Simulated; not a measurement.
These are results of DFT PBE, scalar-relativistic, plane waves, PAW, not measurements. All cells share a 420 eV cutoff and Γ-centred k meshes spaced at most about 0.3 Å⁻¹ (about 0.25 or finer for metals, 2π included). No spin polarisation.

Each guess is relaxed in cell and atoms at zero pressure, on a coarse mesh first where it starts far from rest and then on a converged one. The steps can't lower the symmetry of the start, but it can rise. Energies are static (0 K, no zero-point motion).

Two unrelaxed guesses for Ge3N:

A.

```xyz
4
Lattice="0.0000 3.3799 3.3799 3.3799 0.0000 3.3799 3.3799 3.3799 0.0000" Properties=species:S:1:pos:R:3 pbc="T T T"
Ge    1.6899    1.6899    1.6899
Ge    5.0698    5.0698    5.0698
Ge    3.3799    3.3799    3.3799
N     0.0000    0.0000    0.0000
```

B.

```xyz
4
Lattice="2.7116 1.5655 2.8586 -2.7116 1.5655 2.8586 0.0000 -3.1311 2.8586" Properties=species:S:1:pos:R:3 pbc="T T T"
Ge    0.0000    1.5655    2.8586
Ge   -1.3558   -0.7828    2.8586
Ge    1.3558   -0.7828    2.8586
N     0.0000    0.0000    4.2879
```

Question: Do they relax into the same structure? If not, which is lower?

Answer: No. B ends lower, by 206 meV/atom. A: Fm-3m at 19.3 Å³/atom → Fm-3m (BiF3 (D0_3) type) at 15.5 Å³/atom; B: R-3m at 18.2 Å³/atom → R-3m at 19.9 Å³/atom. Counting Ge atoms around N (those within 1.25 times the shortest such distance or 1.15 times the sum of covalent radii, 1.27 where that leaves under three; a plus sign parts nearer from farther groups; the shortest distance is added where it exceeds 1.18 times the sum of covalent radii), the end of A has N 8+6 from 2.7 Å and the end of B has N 6 from 2.3 Å. The end of B holds Ge–Ge nets (shortest 2.60 Å); in the end of A the shortest Ge–Ge distance is 2.72 Å, near bonding range too. End of A. Conventional cell: a = 6.287 Å. Around Ge on a site of symmetry m-3m lie 8 Ge at 2.72 Å and 6 N at 3.14 Å; Ge on a site of symmetry -43m has 4 Ge at 2.72 Å, 4 N at 2.72 Å and 6 Ge at 3.14 Å; around N lie 8 Ge at 2.72 Å and 6 Ge at 3.14 Å (long against the sum of covalent radii). End of B. Conventional cell: a = 5.208 Å, c = 10.162 Å. Around Ge lie 2 N at 2.26 Å and 4 Ge at 2.60 Å; N is surrounded by 6 Ge at 2.26 Å.

Ends held by symmetry can be saddle points. Neither end is the lowest form computed: that has space group P-4m2 (No. 115) and lies 0.52 eV/atom below the better end. Even the lowest of the cells shown lies +0.93 eV/atom against the elements. In R-3m, Fm-3m an odd number of electrons in the primitive cell allows no gap without spin; a larger cell or a magnetic state could open one. Some structure types and database cells were kept out of the candidates from the start, so a known form may be missing.
